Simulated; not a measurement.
An ordered 4-atom cell of KNaCl₂ on the rocksalt lattice (P4/mmm), relaxed with r2SCAN. Space group P4/mmm (No. 123), tetragonal; a = 4.254 Å, c = 6.012 Å in the conventional setting, 27.20 Å³ an atom. Na is surrounded by 6 Cl at 3.01 Å; Cl is surrounded by 2 Na at 3.01 Å and 4 K at 3.01 Å; K is surrounded by 6 Cl at 3.01 Å; Cl is surrounded by 2 K at 3.01 Å and 4 Na at 3.01 Å.

```
Na Cl K
1.0
     4.25429    0.00000    0.00000
     0.00000    4.25429    0.00000
     0.00000    0.00000    6.01241
Na Cl K
1 2 1
Direct
  0.00000 0.00000 0.00000
  0.00000 0.00000 0.50000
  0.50000 0.50000 0.00000
  0.50000 0.50000 0.50000
```

3 runs of the program on this cell differ in the functional (and in the settings that go with it). Levels are in eV from each run's valence top; v1 is the last filled band, c1 the first empty one.

Run A, mean stress +0.9 GPa (compression positive):

| point | v5 | v3 | v1 | c1 | c2 | c3 |
| --- | --- | --- | --- | --- | --- | --- |
| Γ | -0.42 | -0.02 | 0.00 | 4.77 | 6.93 | 8.21 |
| X | -0.99 | -0.40 | -0.28 | 7.47 | 7.57 | 8.19 |
| M | -1.09 | -0.30 | -0.24 | 6.74 | 7.07 | 7.07 |
| Z | -0.81 | -0.36 | -0.09 | 6.09 | 7.11 | 7.27 |

Run B, mean stress +0.5 GPa (compression positive):

| point | v5 | v3 | v1 | c1 | c2 | c3 |
| --- | --- | --- | --- | --- | --- | --- |
| Γ | -0.43 | -0.02 | 0.00 | 6.11 | 8.32 | 9.68 |
| X | -1.04 | -0.42 | -0.28 | 8.85 | 9.02 | 9.64 |
| M | -1.15 | -0.32 | -0.27 | 8.19 | 8.44 | 8.44 |
| Z | -0.81 | -0.35 | -0.11 | 7.48 | 8.51 | 8.71 |

Run C, mean stress 0.0 GPa (compression positive):

| point | v5 | v3 | v1 | c1 | c2 | c3 |
| --- | --- | --- | --- | --- | --- | --- |
| Γ | -0.42 | -0.02 | 0.00 | 5.49 | 7.45 | 9.07 |
| X | -0.98 | -0.40 | -0.29 | 8.14 | 8.36 | 8.79 |
| M | -1.11 | -0.30 | -0.24 | 7.59 | 7.59 | 7.60 |
| Z | -0.81 | -0.37 | -0.10 | 6.86 | 7.81 | 7.82 |

**Question.** Match the runs to PBE, r2SCAN, HSE06.

**Answer.** A is PBE, B is HSE06, C is r2SCAN. In order of the gap: PBE 4.77, r2SCAN 5.49, HSE06 6.11 eV. The stress vanishes for r2SCAN, which relaxed the cell.

The calculation is spin-unpolarised, and the structure need not be a phase that has been made.

The program warns that its thresholds are loose for a hybrid's stress.

The meshes of the hybrids are coarse, so their gaps aren't converged to the digits shown.

Wall time of the runs with 4 atoms in the input: PBE band structure, 6.8 s; r2SCAN single point, 7 s; PBE relaxation, 13 s; r2SCAN relaxation, 24 s; HSE06 single point, 1.8 min. They ran on 2 threads of Intel Xeon Platinum 8488C (Sapphire Rapids). Launch command: `dft run input.yaml --threads 2 --pin off --max-ram 2211MiB --backend cpu --events-out ev --progress --plain --runs-dir out`. Each time covers all that its run computed. The hosts were shared, and the program was a development build.
